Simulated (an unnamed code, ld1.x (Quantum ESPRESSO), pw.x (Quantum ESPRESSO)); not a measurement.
# From atom to crystal: TM potential for beryllium (Be)

ld1.x (Quantum ESPRESSO) 7.5 input, shortened:

```
&input
   title='Be', zed=4., rel=1, dft='PBESOL', iswitch=3,
   config='[He] 2s2 2p0 3d-2'
 /
 &inputp
   pseudotype=2, tm=.true., lloc=0,
   nlcc=.false.
 /
3
2P  2  1   0.00   0.00  4.20  4.20  0.0
3D  3  2  -2.00   0.05  3.60  3.60  0.0
2S  1  0   2.00   0.00  2.15  2.15  0.0
 &test
   configts(1)='2s2 2p0'
 /
```

Crystal test: bcc Be in pw.x 7.5, no spin, 18³ k-points, Fermi–Dirac smearing 0.01 Ry, cutoffs 35/140 Ry. The reference is all-electron LAPW (unnamed code) with the same functional, mesh and smearing; V0 and B0 come from Birch–Murnaghan fits to the pressures at five volumes. Errors are pseudo minus all-electron; Δ is the rms difference of the E(V) curves that follow from these fits, minima aligned, over ±6 % about the mean V0. Mesh and smearing are coarse, so the numbers serve the comparison and aren't converged zero-temperature values; the lattice is a test structure that the element need not adopt.

All-electron: a0 = 2.493 Å (V0 = 7.75 Å³/atom), B0 = 123.4 GPa.

Q: How far does the potential miss the all-electron equation of state?

A: mean pressure error (GPa): -55.55. The pressure does not cross zero within the volumes sampled, so no fit is given. The largest radius (4.20 bohr) exceeds half the bond length (2.04 bohr), so the spheres overlap, which is one possible source of error among others. This is a poor potential for the solid. The pseudo pressure rises with volume over the whole range, a mechanical instability.

| V (Å³/atom) | P all-electron (GPa) | P pseudo (GPa) |
| --- | --- | --- |
| 7.360 | 6.91 | -57.85 |
| 7.553 | 3.26 | -56.49 |
| 7.747 | 0.00 | -55.16 |
| 7.941 | -2.92 | -53.88 |
| 8.134 | -5.53 | -52.64 |

Q: At the middle volume, how do free energy and pressure move when the wave cutoff is lowered (ecutrho kept at four times it)?

A:

```
cutoff (Ry)  shift of F (meV/atom)  shift of P (GPa)
         16                   +7.6             +0.07
         21                   +5.3             -0.16
         28                   +0.9             -0.11
```

Input at the middle volume:

```
&control
  calculation='scf', prefix='x', pseudo_dir='./', outdir='./tmp', tstress=.true., disk_io='none'
/
&system
  ibrav=0, nat=1, ntyp=1, ecutwfc=35, ecutrho=140, nbnd=8,
  occupations='smearing', smearing='fd', degauss=0.01
/
&electrons
  conv_thr=1e-09, mixing_beta=0.4, electron_maxstep=70
/
ATOMIC_SPECIES
Be 1.0 Be.UPF
CELL_PARAMETERS angstrom
  -1.24649686 1.24649686 1.24649686
  1.24649686 -1.24649686 1.24649686
  1.24649686 1.24649686 -1.24649686
ATOMIC_POSITIONS crystal
Be 0.0000 0.0000 0.0000
K_POINTS automatic
18 18 18 0 0 0
```

```bash
pw.x < Be.scf.in > Be.scf.out
```

Lines of the output:

```
Message from routine setup:
     using ibrav=0 with symmetry is DISCOURAGED, use correct ibrav instead
     lattice parameter (alat)  =       4.0799  a.u.
     unit-cell volume          =      52.2793 (a.u.)^3
     number of electrons       =         2.00
     number of Kohn-Sham states=            8
     kinetic-energy cutoff     =      35.0000  Ry
     charge density cutoff     =     140.0000  Ry
     scf convergence threshold =      1.0E-09
     Exchange-correlation= PBESOL
     number of k points=   195  Fermi-Dirac smearing, width (Ry)=  0.0100
     iteration #  1     ecut=    35.00 Ry     beta= 0.40
     total energy              =      -2.33201914 Ry
     estimated scf accuracy    <       0.00416630 Ry
     iteration #  2     ecut=    35.00 Ry     beta= 0.40
     total energy              =      -2.33264367 Ry
     estimated scf accuracy    <       0.00147836 Ry
     iteration #  3     ecut=    35.00 Ry     beta= 0.40
     total energy              =      -2.33268025 Ry
     estimated scf accuracy    <       0.00000067 Ry
     iteration #  4     ecut=    35.00 Ry     beta= 0.40
     total energy              =      -2.33268186 Ry
     estimated scf accuracy    <       0.00000081 Ry
     iteration #  5     ecut=    35.00 Ry     beta= 0.40
     total energy              =      -2.33268192 Ry
     estimated scf accuracy    <          1.3E-09 Ry
     iteration #  6     ecut=    35.00 Ry     beta= 0.40
     the Fermi energy is     8.4166 ev
!    total energy              =      -2.33268192 Ry
     estimated scf accuracy    <          1.4E-11 Ry
     smearing contrib. (-TS)   =      -0.00051215 Ry
     The total energy is F=E-TS. E is the sum of the following terms:
     one-electron contribution =       1.93956375 Ry
     hartree contribution      =       0.00797737 Ry
     xc contribution           =      -1.18977222 Ry
     ewald contribution        =      -3.08993868 Ry
     convergence has been achieved in   6 iterations
          total   stress  (Ry/bohr**3)                   (kbar)     P=     -551.60
     Message from routine punch:
     Nothing written, as per user request (disk_io='none')
```

The run at the middle volume (195 k-points, 6 iterations) took about 2.1 s on one core of a shared host (Neoverse-V1, 32 threads, 247 GiB, load 18).
